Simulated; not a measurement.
Ribbons are cut from the relaxed GeS monolayer (P3m1, bond 2.43 Å, gap on the mesh 2.52 eV); N counts dimer lines (armchair) or zigzag chains, and the edge energy is per length, the mean of both edges over the sheet. Caps count from half an H2 molecule.

All numbers below come from an electronic-structure code, DFT PBE, scalar-relativistic, plane waves, PAW.

Cutoff 420 eV, Gaussian smearing of 0.05 eV, energies at zero smearing, symmetry of each start kept, collinear spin where a moment is listed.

| start | atoms | k mesh | edge energy (eV/Å) | period (Å) | gap on the mesh (eV) | size of the moment (μB per cell) |
| --- | --- | --- | --- | --- | --- | --- |
| zigzag, N = 4 with H caps | 10 | 1×1×15 | 0.122 | 3.571 | 1.40 | - |
| zigzag, N = 4 with H caps, edge spins started opposed | 10 | 1×1×15 | 0.122 | 3.571 | 1.40 | 0.00 |
| zigzag, N = 5 with H caps | 12 | 1×1×15 | 0.133 | 3.567 | 0.86 | - |

A dash: not computed, or not clear enough to read.

The gap is read on a mesh, which can miss the band edges, so it can be too wide.

Edges run without spin may have a lower magnetic state.

Cost: 3 runs of about 70 core-minutes in all, on Intel Xeon Platinum 8259CL (Skylake/Cascade Lake) (shared hosts).